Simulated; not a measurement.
Lu2Se3:

```
Lu Se
1.0
     4.05058    0.00000    0.00000
    -2.02529    3.50791    0.00000
     0.00000    0.00000   10.60520
Lu Se
2 3
Cartesian
  2.0253 1.1693 1.8579
  0.0000 2.3386 8.7473
  2.0253 1.1693 7.3811
  0.0000 2.3386 3.2241
  0.0000 0.0000 0.0000
```

The cell was built by a generator and needn't be a form met in nature.

Base run:

```yaml
Program: an electronic-structure code
Functional: PBEsol
Potentials_or_basis: built-in PAW
Cutoff: "420 eV (not typed: the program's choice for these potentials)"
k_mesh: 6 × 6 × 3
Occupations: fermi-dirac, width 0.05 eV
Spin: no spin polarisation
```

Its results: band gap on the k mesh 1.86 eV, indirect (least direct gap 2.45 eV); pressure -2.4 GPa; largest force 0.273 eV/Å.

Problem. The run is repeated on the same cell with these changes: functional from PBEsol to LDA. What comes out?

Solution. Band gap on the k mesh 1.80 eV, indirect (least direct gap 2.37 eV); pressure -4.3 GPa; largest force 0.499 eV/Å.

LDA binds more tightly than PBEsol, so the same cell stands under less pressure.

Caveats: spin-orbit coupling is left out, which moves the levels of the heavy elements; the PAW data sets come from PBE, with cores solved anew for the run's functional, which leaves a small shift of forces and pressure; this functional lacks dispersion, which binds the layers, so the pressure and a relaxed spacing across them are unreliable (some runs).

Wall-clock times with 5 atoms in the input: LDA band structure, 33 s; PBEsol band structure, 34 s. They ran on 2 threads of Arm Neoverse N1. Launch command: `dft run input.yaml --threads 2 --pin off --max-ram 5632MiB --backend cpu --events-out ev --progress --plain --runs-dir out`. This isn't a like-for-like benchmark. The hosts were shared with other jobs. The program was a development build.
